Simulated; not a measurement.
**Si(111) with F on 50 % of the top atoms and H on the rest: bands and core levels**

What would XPS and angle-resolved spectra of Si(111) with F on 50 % of the top atoms and H on the rest look like?

Program: an electronic-structure code. Level of theory: DFT, PBE, plane-wave PAW, default files, scalar-relativistic. Results are calculated unless marked as measured.

### 1. The starting structure

The cell holds 32 atoms: 2 F, 6 H and 24 Si. Its edges and angles: a = 7.679 Å, b = 7.679 Å, c = 24.144 Å, α = 90.0°, β = 90.0°, γ = 60.0°. It derives from Si. How the cell was made: terminated face; group: F; share of top atoms: 0.5; rest: H; oxygen in back bonds: 0; lower face: H. Regions: ad, 4 atoms (2 F and 2 H); L1, 4 atoms (4 Si); L2, 4 atoms (4 Si); L3, 4 atoms (4 Si); mid, 4 atoms (4 Si); rest, 12 atoms (8 Si and 4 H). Vacuum lies along c.

### 2. Relaxing the atoms

The cut or typed positions aren't at rest, and spectra shift with geometry, so the relaxation comes first. 12 atoms are held to stand for the bulk. A dipole correction cancels the field between unlike faces.

input.yaml reads:

```yaml
crystal:
  lattice:
    - [7.6791796437, 0.0, 0.0]
    - [3.8395898218, 6.6503646517, 0.0]
    - [0.0, 0.0, 24.1437769138]
  atoms:
    - { symbol: F, position: [0.0, 0.0, 0.710070217] }
    - { symbol: F, position: [0.5, 0.0, 0.710070217] }
    - { symbol: H, position: [0.0, 0.5, 0.699301397] }
    - { symbol: H, position: [0.5, 0.5, 0.699301397] }
    - { symbol: Si, position: [0.0, 0.0, 0.642557996] }
    - { symbol: Si, position: [0.5, 0.0, 0.642557996] }
    - { symbol: Si, position: [0.0, 0.5, 0.642557996] }
    - { symbol: Si, position: [0.5, 0.5, 0.642557996] }
    - { symbol: Si, position: [0.833333333, 0.333333333, 0.610096091] }
    - { symbol: Si, position: [0.333333333, 0.333333333, 0.610096091] }
    - { symbol: Si, position: [0.833333333, 0.833333333, 0.610096091] }
    - { symbol: Si, position: [0.333333333, 0.833333333, 0.610096091] }
    - { symbol: Si, position: [0.833333333, 0.333333333, 0.512710377] }
    - { symbol: Si, position: [0.333333333, 0.333333333, 0.512710377] }
    - { symbol: Si, position: [0.833333333, 0.833333333, 0.512710377] }
    - { symbol: Si, position: [0.333333333, 0.833333333, 0.512710377] }
    - { symbol: Si, position: [0.166666667, 0.166666667, 0.480248472] }
    - { symbol: Si, position: [0.666666667, 0.166666667, 0.480248472] }
    - { symbol: Si, position: [0.166666667, 0.666666667, 0.480248472] }
    - { symbol: Si, position: [0.666666667, 0.666666667, 0.480248472] }
    - { symbol: Si, position: [0.166666667, 0.166666667, 0.382862757] }
    - { symbol: Si, position: [0.666666667, 0.166666667, 0.382862757] }
    - { symbol: Si, position: [0.166666667, 0.666666667, 0.382862757] }
    - { symbol: Si, position: [0.666666667, 0.666666667, 0.382862757] }
    - { symbol: Si, position: [0.0, 0.0, 0.350400852] }
    - { symbol: Si, position: [0.5, 0.0, 0.350400852] }
    - { symbol: Si, position: [0.0, 0.5, 0.350400852] }
    - { symbol: Si, position: [0.5, 0.5, 0.350400852] }
    - { symbol: H, position: [0.0, 0.0, 0.289929783] }
    - { symbol: H, position: [0.5, 0.0, 0.289929783] }
    - { symbol: H, position: [0.0, 0.5, 0.289929783] }
    - { symbol: H, position: [0.5, 0.5, 0.289929783] }
kpoints:
  mp_grid: { grid: [3, 3, 1] }
scf:
  occupations: { method: fermi_dirac, width: 0.02 }
  n_extra_bands: 23
hamiltonian:
  xc: pbe
  pseudopotentials: { kind: paw }
output:
  forces: true
  write_potential: true
  volumetric_format: []
efield:
  axis: 3
  dipole_correction: true
relax:
  f_tol: 0.03
  max_steps: 70
  constraints: [{ sites: [20, 21, 22, 23, 24, 25, 26, 27, 28, 29, 30, 31] }]
```

On the command line:

```console
$ dft run input.yaml --threads 4 --pin off --max-ram 11264MiB --backend cpu --events-out ev --progress --plain --runs-dir out
```

Numbers of over 12 decimals in the logs are rounded to 6 here.

What it wrote:

```text
scf.n_extra_bands = 23 over 58 filled bands (N_el = 116.0): the run solves 81 bands
Engine: dft, aarch64-unknown-linux-gnu
Pseudopotentials: kind: paw
Pseudopotential: F, paw, valence charge 7, recommended cutoff 420 eV (normal), F.paw
Pseudopotential: H, paw, valence charge 1, recommended cutoff 420 eV (normal), H.paw
Pseudopotential: Si, paw, valence charge 4, recommended cutoff 420 eV (normal), Si.paw
Functional definition: PBE
  parameter kappa = 0.804
  parameter beta = 0.066725
  exchange = pbe_x(kappa = kappa, mu = beta*pi^2/3)
  correlation = pbe_c(beta = beta)
Crystal: 32 atoms, lattice volume = 1233.007 Å³
Basis set: ecut = 420 eV, 24051 PW (Γ), exchange–correlation on 108×108×324 points (8 copies of the dense FFT grid, shifted against one another)
Bands: 81, of which v1, the nominal top of the filled ones, is band 58 counted from 1 (57 counted from 0)
Symmetry: 4 space group operations
Space group: Pm (ITA 6), of the structure as read, at distance tolerance 1.1e-4 Å
k-points: 4 of 9 (time reversal used)
Non-local potential: F, projectors of the file, l = 0: 2, l = 1: 2, l = 2: 1
Non-local potential: H, projectors of the file, l = 0: 2, l = 1: 1
Non-local potential: Si, projectors of the file, l = 0: 2, l = 1: 2, l = 2: 2
PAW form: soft (Blöchl's): semilocal exchange-correlation on the pseudo side does not see the compensation charge
PAW one-centre angular grid: F, 110 points (default); XC on 64 Gauss nodes
PAW one-centre angular grid: H, 110 points (default); XC on 64 Gauss nodes
PAW one-centre angular grid: Si, 110 points (default); XC on 64 Gauss nodes
Initial density: superposition of atomic densities (neutral atoms: chi_scale 0, normalization atom), corrected by the library's trained network
Initial wavefunctions: pseudopotential atomic-orbital guess
Functional: x = pbe(κ = 0.804, μ = 0.219515), c = pbe(β = 0.066725)
SCF iter   1: F=—  HF=-16971.819321 eV  |F-HF|=—  |Δ(HF+E_count)|=         —  Δρ=2.03e-3  dr2=4.92e-1  ethr=1.77e-3  p=-0.267 e·Å  D=-3.92e-2 V/Å  ΔV_dip=0.95 eV  dr2_dipole=1.14e-2  V_vac-E_F(+/−)=4.63/3.69 eV  ⟨swp⟩=8.8  Hψ=1853  notcnv=0  defer=17
efield: sawtooth ramp at fractional position 0.9500 (placed from the atoms, in the widest stretch of the axis that holds none; the zero of the levels goes with the place), width 0.1000; the density the first Hamiltonian is built on has a dipole p = -0.267 e·Å; the dipole correction subtracts the counter field D = -3.92e-2 V/Å, which shifts the + side's vacuum level by +0.95 eV against the − side's; the planar-averaged density in the ramp window peaks in size at 1.2e-5 e/Å³
preconditioner: auto → Resta (q_TF=auto, 1.840 Å⁻¹)  ε∞=2.9  [insulator: Δε(μ)=1.061 eV  Ē_g=8.048 eV  σ=0.020 eV  W_gap=1.00  n_scr=134 (ndim 8)  ℏωp=11.2 eV  f_vac=0.514  D(μ)=0.00/eV (n_scr^D=0)  ε∞_Penn≈2.9  vacuum switching on, ρ_ref=4.7e-3 e/Å³]
SCF iter   2: F=—  HF=-16971.746870 eV  |F-HF|=—  |Δ(HF+E_count)|=   7.25e-2  Δρ=1.01e-3  dr2=3.14e-2  ethr=4.24e-4  p=-0.216 e·Å  D=-3.18e-2 V/Å  ΔV_dip=0.77 eV  dr2_dipole=8.02e-3  V_vac-E_F(+/−)=4.92/4.15 eV  ⟨swp⟩=3.5  Hψ=493  notcnv=0  defer=54
SCF iter   3: F=—  HF=-16971.743879 eV  |F-HF|=—  |Δ(HF+E_count)|=   2.99e-3  Δρ=4.42e-4  dr2=5.78e-3  ethr=2.71e-5  p=-0.269 e·Å  D=-3.95e-2 V/Å  ΔV_dip=0.95 eV  dr2_dipole=4.57e-4  V_vac-E_F(+/−)=5.00/4.05 eV  ⟨swp⟩=3.2  Hψ=473  notcnv=0  defer=54
SCF iter   4: F=—  HF=-16971.745772 eV  |F-HF|=—  |Δ(HF+E_count)|=   1.89e-3  Δρ=2.08e-4  dr2=1.81e-3  ethr=4.98e-6  p=-0.263 e·Å  D=-3.86e-2 V/Å  ΔV_dip=0.93 eV  dr2_dipole=4.87e-4  V_vac-E_F(+/−)=5.03/4.10 eV  ⟨swp⟩=2.5  Hψ=565  notcnv=0  defer=54
SCF iter   5: F=—  HF=-16971.746053 eV  |F-HF|=—  |Δ(HF+E_count)|=   2.82e-4  Δρ=9.86e-5  dr2=1.46e-4  ethr=1.56e-6  p=-0.281 e·Å  D=-4.12e-2 V/Å  ΔV_dip=0.99 eV  dr2_dipole=5.24e-6  V_vac-E_F(+/−)=5.10/4.11 eV  ⟨swp⟩=2.0  Hψ=440  notcnv=0  defer=54
SCF iter   6: F=-16971.746045 eV  HF=-16971.746043 eV  |F-HF|=2.06e-6  |Δ(HF+E_count)|=   1.02e-5  Δρ=4.96e-5  dr2=2.19e-5  ethr=1.94e-8  p=-0.281 e·Å  D=-4.13e-2 V/Å  ΔV_dip=1.00 eV  dr2_dipole=9.23e-7  V_vac-E_F(+/−)=5.11/4.11 eV  ⟨swp⟩=11.2  Hψ=3046  notcnv=0
SCF 1 converged in 6 iterations: F = -16971.746045 eV  dr2 = 2.19e-5
  greatest PAW one-centre occupation: 0.932 electrons in one spin orbital (limit 2), on the F atom at site 1 (counted from 0), in its partial waves of l = 0
relax step   1: F+E_penalty+E_count = -16971.74604525 eV  Δ(F+E_penalty+E_count) = +0.000e0 eV  max|allowed force component| = 2.843e0 eV/Å  Δτ_max = 0.0000 Å  (6 SCF iters, dr2 threshold 2.25e-5 eV, accepted)
Initial density: handed on by an earlier stage of this run
Initial wavefunctions: those handed on with the density
iter 1 solved again at ethr=1.03e-4 eV; its pass at ethr=3.10e-3 eV (dr2=1.20e-1 eV) is discarded
SCF iter   1: F=—  HF=-16972.065604 eV  |F-HF|=—  |Δ(HF+E_count)|=         —  Δρ=3.78e-3  dr2=1.21e-1  ethr=1.03e-4  p=-0.281 e·Å  D=-4.13e-2 V/Å  ΔV_dip=1.00 eV  dr2_dipole=3.05e-4  V_vac-E_F(+/−)=5.09/4.09 eV  ⟨swp⟩=1.8  Hψ=1062  notcnv=0  defer=56
efield: sawtooth ramp at fractional position 0.9500 (handed on by an earlier solve), width 0.1000; the density the first Hamiltonian is built on has a dipole p = -0.281 e·Å; the dipole correction subtracts the counter field D = -4.13e-2 V/Å, which shifts the + side's vacuum level by +1.00 eV against the − side's; the planar-averaged density in the ramp window peaks in size at 2.4e-6 e/Å³
preconditioner: auto → Resta (q_TF=auto, 1.840 Å⁻¹)  ε∞=3.0  [insulator: Δε(μ)=1.032 eV  Ē_g=8.006 eV  σ=0.020 eV  W_gap=1.00  n_scr=134 (ndim 8)  ℏωp=11.2 eV  f_vac=0.509  D(μ)=0.00/eV (n_scr^D=0)  ε∞_Penn≈3.0  vacuum switching on, ρ_ref=4.6e-3 e/Å³]
SCF iter   2: F=—  HF=-16972.041725 eV  |F-HF|=—  |Δ(HF+E_count)|=   2.39e-2  Δρ=1.84e-3  dr2=2.54e-2  ethr=1.03e-4  p=-0.292 e·Å  D=-4.29e-2 V/Å  ΔV_dip=1.04 eV  dr2_dipole=2.82e-5  V_vac-E_F(+/−)=5.13/4.09 eV  ⟨swp⟩=2.0  Hψ=398  notcnv=0  defer=56
SCF iter   3: F=—  HF=-16972.038373 eV  |F-HF|=—  |Δ(HF+E_count)|=   3.35e-3  Δρ=4.47e-4  dr2=3.09e-3  ethr=2.19e-5  p=-0.279 e·Å  D=-4.09e-2 V/Å  ΔV_dip=0.99 eV  dr2_dipole=6.34e-4  V_vac-E_F(+/−)=5.09/4.11 eV  ⟨swp⟩=2.8  Hψ=504  notcnv=0  defer=56
SCF iter   4: F=—  HF=-16972.037932 eV  |F-HF|=—  |Δ(HF+E_count)|=   4.41e-4  Δρ=1.24e-4  dr2=4.96e-4  ethr=2.66e-6  p=-0.293 e·Å  D=-4.30e-2 V/Å  ΔV_dip=1.04 eV  dr2_dipole=2.43e-4  V_vac-E_F(+/−)=5.12/4.09 eV  ⟨swp⟩=2.0  Hψ=568  notcnv=0  defer=57
[...]
preconditioner: auto → Resta (q_TF=auto, 1.840 Å⁻¹)  ε∞=3.0  [insulator: Δε(μ)=1.052 eV  Ē_g=7.992 eV  σ=0.020 eV  W_gap=1.00  n_scr=134 (ndim 8)  ℏωp=11.2 eV  f_vac=0.508  D(μ)=0.00/eV (n_scr^D=0)  ε∞_Penn≈3.0  vacuum switching on, ρ_ref=4.6e-3 e/Å³]
SCF iter   2: F=—  HF=-16972.097021 eV  |F-HF|=—  |Δ(HF+E_count)|=   1.02e-3  Δρ=4.44e-6  dr2=3.06e-7  ethr=1.33e-9  p=-0.299 e·Å  D=-4.38e-2 V/Å  ΔV_dip=1.06 eV  dr2_dipole=8.90e-9  V_vac-E_F(+/−)=5.16/4.10 eV  ⟨swp⟩=2.5  Hψ=506  notcnv=0  defer=52
SCF iter   3: F=-16972.097021 eV  HF=-16972.097021 eV  |F-HF|=5.85e-8  |Δ(HF+E_count)|=   9.41e-8  Δρ=2.56e-6  dr2=9.21e-8  ethr=8.62e-11  p=-0.299 e·Å  D=-4.38e-2 V/Å  ΔV_dip=1.06 eV  dr2_dipole=3.42e-11  V_vac-E_F(+/−)=5.16/4.10 eV  ⟨swp⟩=9.0  Hψ=2131  notcnv=0
SCF 5 converged in 3 iterations: F = -16972.097021 eV  dr2 = 9.21e-8
relax step   5: F+E_penalty+E_count = -16972.09702136 eV  Δ(F+E_penalty+E_count) = -6.351e-7 eV  max|allowed force component| = 1.831e-2 eV/Å  Δτ_max = 0.0000 Å  (3 SCF iters, accepted)
NSCF: frozen V_eff on 4 k-points
the band table was solved once a step of the walk had ended and its energy, with any forces and stress, was formed, with the checks that follow a solve (2173 applications of the Hamiltonian). They found nothing against the state; the energy, forces and stress were not computed again (output.eigenvalues in the input reference)
WARN: The output density's exchange-correlation potential varies sharply where the density is thin. Do not read a vacuum level from v_tot or v_xc, or from such a field of the output density. On a cell that repeats whose density bears no net charge and no dipole along the vacuum's axis use v_es (v_loc + v_h of the components); under efield.dipole_correction with no amplitude use v_es + v_field, which holds any externa [...]
SCF converged after 3 iterations
Free energy (F): -16972.097021 eV
Harris-Foulkes:  -16972.097021 eV  (|F-HF|=5.85e-8)
Internal energy: -16972.097021 eV  (E = F + TS)
E sigma→0 (E₀):  -16972.097021 eV
Fermi energy:    0.011238 eV
Dipole field:    D = -0.043824 V/Å  (p = -0.298618 e·Å, saw-weighted, corrected)
Work function:   Φ+ = 5.1578 eV   Φ− = 4.0997 eV
Levels:          The Fermi level and band energies are counted from a zero that moves with the ramp; work functions are not
--- Per-component energies (eV) ---
  E_band       = -722.477455
  E_kinetic    = 1464.939266
  E_local      = -31107.357857  (includes V_loc(G=0)·N_el)
  E_nonlocal   = 779.074803
  E_hartree    = 14863.879169
  E_xc         = -1535.850910
  E_vxc        = -1392.677908  (∫ρ·V_xc dr)
  E_paw        = -12712.213305  (= ΣΔE_a)
  E_vpaw       = -196.583305  (= ΣTr[D̂ρ^β])
  E_aug_tail   = -0.003202  (compensation charges beyond the density's cutoff)
  E_efield     = 0.006543  (sawtooth field / dipole correction)
  E_vefield    = 2.386095  (∫n·V_field dr)
  E_ewald      = 11275.428471
  E_smearing   = -0.000000  (= −TS)
  E_closure    = 0.000000  (closes the sum)
  Σ components = -16972.097021   (vs F -16972.097021, Δ=0.00e0)
--- Forces (eV/Å), atoms counted from 1 ---
  atom   1  F     -0.00000000     0.00288359    -0.01830541
  atom   2  F     -0.00000000     0.00288359    -0.01830541
  atom   3  H      0.00000000    -0.00525882     0.00725352
  atom   4  H      0.00000000    -0.00525882     0.00725352
  atom   5  Si     0.00000000    -0.00299433     0.01765306
  atom   6  Si     0.00000000    -0.00299433     0.01765306
  atom   7  Si    -0.00000000     0.00169234     0.00970226
  atom   8  Si    -0.00000000     0.00169234     0.00970226
  atom   9  Si     0.00000000    -0.00094034    -0.00857957
  atom  10  Si     0.00000000    -0.00094034    -0.00857957
  atom  11  Si    -0.00000000     0.00678350    -0.00641401
  atom  12  Si    -0.00000000     0.00678350    -0.00641401
  atom  13  Si     0.00000000    -0.00584448     0.00066379
  atom  14  Si     0.00000000    -0.00584448     0.00066379
  atom  15  Si    -0.00000000     0.00202312     0.00402170
  atom  16  Si    -0.00000000     0.00202312     0.00402170
  atom  17  Si    -0.00000000     0.00117456    -0.00117411
  atom  18  Si    -0.00000000     0.00117456    -0.00117411
  atom  19  Si    -0.00000000     0.00136526    -0.00280420
  atom  20  Si    -0.00000000     0.00136526    -0.00280420
  atom  21  Si    -0.00000000     0.00194776    -0.07300371
  atom  22  Si    -0.00000000     0.00194776    -0.07300371
  atom  23  Si     0.00000000    -0.00304543    -0.07887996
  atom  24  Si     0.00000000    -0.00304543    -0.07887996
  atom  25  Si     0.00000000    -0.00192973     0.85373647
  atom  26  Si     0.00000000    -0.00192973     0.85373647
  atom  27  Si    -0.00000000     0.00202523     0.84747516
  atom  28  Si    -0.00000000     0.00202523     0.84747516
  atom  29  H      0.00000000    -0.00013647    -0.77539923
  atom  30  H      0.00000000    -0.00013647    -0.77539923
  atom  31  H     -0.00000000     0.00022339    -0.77584541
  atom  32  H     -0.00000000     0.00022339    -0.77584541
  max |Σ_I F_I| component: 2.01e-4 eV/Å
--- Band table (eV) ---
  k-point 0: bands = [... 54 lower, -0.9560, -0.9485, -0.5247, -0.5149, 0.5371, 0.5544, 0.5726, 1.0435, ... 19 higher]
  k-point 1: bands = [... 54 lower, -1.8543, -1.5647, -1.4184, -0.9068, 0.6893, 1.3001, 1.3242, 1.4963, ... 19 higher]
  k-point 2: bands = [... 54 lower, -1.8510, -1.5406, -1.4430, -0.9162, 0.6869, 1.2956, 1.3329, 1.4698, ... 19 higher]
  k-point 3: bands = [... 54 lower, -2.2579, -1.8793, -1.7699, -1.6645, 1.5840, 1.7074, 2.0203, 2.0835, ... 19 higher]
--- Relaxed structure (5 steps of the walk, 5 accepted, 0 SCFs on fresh bases) ---
  F+E_penalty+E_count = -16972.09702136 eV   max|allowed force component| = 1.831e-2 eV/Å
  atoms:
    - { symbol: F, position: [0.00056369, -0.00112738, 0.710420] }
    - { symbol: F, position: [0.500564, -0.00112738, 0.710420] }
    - { symbol: H, position: [-0.000589491, 0.501179, 0.706301] }
    - { symbol: H, position: [0.499411, 0.501179, 0.706301] }
    - { symbol: Si, position: [2.0124843548383084e-5, -4.024968709676616e-5, 0.642838] }
    - { symbol: Si, position: [0.500020, -4.0249687096766074e-5, 0.642838] }
    - { symbol: Si, position: [0.000249699, 0.499501, 0.644195] }
    - { symbol: Si, position: [0.500250, 0.499501, 0.644195] }
    - { symbol: Si, position: [0.832766, 0.334469, 0.611802] }
    - { symbol: Si, position: [0.332766, 0.334469, 0.611802] }
    - { symbol: Si, position: [0.834165, 0.831669, 0.611528] }
    - { symbol: Si, position: [0.334165, 0.831669, 0.611528] }
    - { symbol: Si, position: [0.833490, 0.333020, 0.513879] }
    - { symbol: Si, position: [0.333490, 0.333020, 0.513879] }
    - { symbol: Si, position: [0.833178, 0.833643, 0.513536] }
    - { symbol: Si, position: [0.333178, 0.833643, 0.513536] }
    - { symbol: Si, position: [0.166531, 0.166939, 0.480640] }
    - { symbol: Si, position: [0.666531, 0.166939, 0.480640] }
    - { symbol: Si, position: [0.166811, 0.666378, 0.480626] }
    - { symbol: Si, position: [0.666811, 0.666378, 0.480626] }
    - { symbol: Si, position: [0.166667, 0.166666667, 0.382862757] }
    - { symbol: Si, position: [0.666667, 0.166666667, 0.382862757] }
    - { symbol: Si, position: [0.1666666665, 0.666666667, 0.382862757] }
    - { symbol: Si, position: [0.666667, 0.666666667, 0.382862757] }
    - { symbol: Si, position: [0.0, 0.0, 0.350400852] }
    - { symbol: Si, position: [0.500000, 0, 0.350400852] }
    - { symbol: Si, position: [0.0, 0.500000, 0.350400852] }
    - { symbol: Si, position: [0.500000, 0.500000, 0.350400852] }
    - { symbol: H, position: [0.0, 0.0, 0.289929783] }
    - { symbol: H, position: [0.500000, 0, 0.289929783] }
    - { symbol: H, position: [0.0, 0.500000, 0.289929783] }
    - { symbol: H, position: [0.500000, 0.500000, 0.289929783] }
```

The job ended after 50 s (4 threads of Arm Neoverse V2, shared host; peak memory 2.1 GiB).

Relaxation path:

```tsv
step	energy less that of the first step (eV)	largest force component (eV/Å)
1	0.0000	2.8425
2	-0.2918	1.0816
3	-0.3313	0.3407
4	-0.3510	0.0182
5	-0.3510	0.0183
```

The run keeps the 4 symmetry operations that it works with, so distortions that break them were not tested.

The atoms that moved most (Å):

```tsv
atom	dx	dy	dz	length
H4	0.000	0.008	0.169	0.169
H3	0.000	0.008	0.169	0.169
Si10	0.000	0.008	0.041	0.042
Si9	0.000	0.008	0.041	0.042
Si7	0.000	-0.003	0.040	0.040
Si8	0.000	-0.003	0.040	0.040
Si12	0.000	-0.011	0.035	0.036
Si11	0.000	-0.011	0.035	0.036
```

Numbers from this step:

```
free energy                                                         : -16972.0970 eV
Fermi energy                                                        : 0.01124 eV
symmetry operations                                                 : 4
gap on the k-mesh                                                   : 1.052 eV
ionisation potential, upper face                                    : 5.684 eV
upper vacuum level less the lowest empty level (Kohn–Sham affinity) : 4.632 eV
ionisation potential, lower face                                    : 4.626 eV
```

The relaxation ends 11 meV an atom lower, with a largest force component of 0.018 eV/Å on the free atoms.

(Continued in part 2 of 3.)

[Logs are printed without paths, hosts, clocks, repeated set-up lines and the standing remarks that a program may print on its own settings, such as how far it seeks lower states.]

[Hosts, paths, dates, database ids (printed as entryN), source tags and the programs' standing remarks are cut or masked in the printed files.]

[Maps of the electrostatic potential energy from the program leave out the sawtooth potential of an applied field or a dipole correction, so their vacuum need not be flat; work functions include it.]
